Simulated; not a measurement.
## LiInTe$_{2}$, a known structure type with other elements, at an estimated volume

```xyz
8
Lattice="0.0000 6.6913 0.0000 6.6913 0.0000 0.0000 3.3457 3.3457 -6.1577" Properties=species:S:1:pos:R:3 pbc="T T T"
Te    4.8898    5.0185   -4.6183
Te    1.6728    5.1472   -1.5394
Te    8.4928    8.3641   -4.6183
Te    5.0185    1.5442   -1.5394
In    0.0000    0.0000    0.0000
In    3.3457    6.6913   -3.0789
Li    3.3457    3.3457    0.0000
Li    6.6913    3.3457   -3.0789
```

Single point with PBE, no spin polarisation. Cutoff 420 eV, PAW datasets, 5×5×5 Γ-centred k mesh, fermi-dirac filling (width 0.1 eV).

- Band edges: Within 0.7 eV of the edges, the states project mainly on Te p (95 %) below the gap and on Te p (43 %) and In s (34 %) above it.
- Forces: The largest is on Te2 (and as large on other atoms): 0.88 eV/Å, components (0.00, -0.88, 0.00). It makes 124° with the line to a nearest neighbour, In5 at 2.75 Å.
- Electronic structure: The gap is 1.61 eV, direct at the points sampled.
- Formation energy: -0.60 eV an atom against the elements' usual phases (free molecules for gases, crystals otherwise, with no correction for O₂ or N₂), so it is bound against them; other compounds may still compete. Relaxing would lower it.
- Charges: Bader charges in e: Li +0.87, In +0.77, Te -0.82. In the mean Li gives up most and Te takes most.

Origin: a known structure type with other elements, at an estimated volume, so it need not be a known compound. Caveats: no spin-orbit coupling, which can shift this gap by tenths of an eV.

Timing: the run behind this (8 atoms in its input) took 2.2 min on one thread (processor not recorded). The program was a development build.
